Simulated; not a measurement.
All numbers below come from DFT PBE, scalar-relativistic, plane waves, PAW. All cells share a 420 eV cutoff and Γ-centred k meshes spaced at most about 0.3 Å⁻¹ (about 0.25 or finer for metals, 2π included). No spin polarisation.

These are static total energies at zero pressure.

Problem. Which of these relaxed structures of ScTl₂PtN₃ is the lowest in energy?
A.

Space group P4/mmm (No. 123). a = 3.456 Å, b = 3.456 Å, c = 8.617 Å, α = 90.00°, β = 90.00°, γ = 90.00°
```csv
atom,site,symmetry,x,y,z
Sc,1a,4/mmm,0.0000,0.0000,0.0000
Tl,2h,4mm,0.5000,0.5000,0.2764
Pt,1b,4/mmm,0.0000,0.0000,0.5000
N,1c,4/mmm,0.5000,0.5000,0.0000
N,2g,4mm,0.0000,0.0000,0.2591
```

B.

Space group Cmcm (No. 63). a = 8.093 Å, b = 10.047 Å, c = 5.396 Å, α = 90.00°, β = 90.00°, γ = 90.00°
```
atom  site  symmetry       x       y       z
  Sc    4c       m2m  0.5000  0.9007  0.2500
  Tl    8g       ..m  0.8076  0.1088  0.2500
  Pt    4c       m2m  0.5000  0.3155  0.2500
   N    4c       m2m  0.5000  0.1096  0.2500
   N    8g       ..m  0.2450  0.8456  0.2500
```

C.

Space group P3m1 (No. 156). a = 3.300 Å, b = 3.300 Å, c = 11.820 Å, α = 90.00°, β = 90.00°, γ = 120.00°
| atom | site | symmetry | x | y | z |
| --- | --- | --- | --- | --- | --- |
| Sc | 1a | 3m. | 0.0000 | 0.0000 | 0.3924 |
| Tl | 1b | 3m. | 0.3333 | 0.6667 | 0.8539 |
| Tl | 1c | 3m. | 0.6667 | 0.3333 | 0.1561 |
| Pt | 1b | 3m. | 0.3333 | 0.6667 | 0.5993 |
| N | 1b | 3m. | 0.3333 | 0.6667 | 0.3058 |
| N | 1c | 3m. | 0.6667 | 0.3333 | 0.5122 |
| N | 1a | 3m. | 0.0000 | 0.0000 | 0.6804 |

Solution. C. The next of these, A, lies 0.32 eV/atom higher. Counting N atoms around Pt, Sc and Tl (those within 1.25 times the shortest such distance or 1.15 times the sum of covalent radii, 1.27 where that leaves under three; a plus sign parts nearer from farther groups; the shortest distance is added where it exceeds 1.18 times the sum of covalent radii; a slash parts the counts of unlike sites): C has Sc 3+3, Tl 3 from 2.6 Å/3 from 2.8 Å, Pt 6; A has Sc 2+4, Tl 5, Pt 2; B has Sc 3+2, Tl 5, Pt 3. All come from invented guesses.

The k mesh leaves some 4 meV/atom of noise in the energy of each metallic cell. No dispersion correction is applied, so the spacing and binding between layers, chains or molecules are poorly described (P3m1), and this can change margins and order among such cells. Spin–orbit coupling, which can matter for Pt and Tl, is left out. Cells relaxed within their symmetry can be saddle points. Some structure types and database cells were kept out of the candidates from the start, so a known form may be missing.
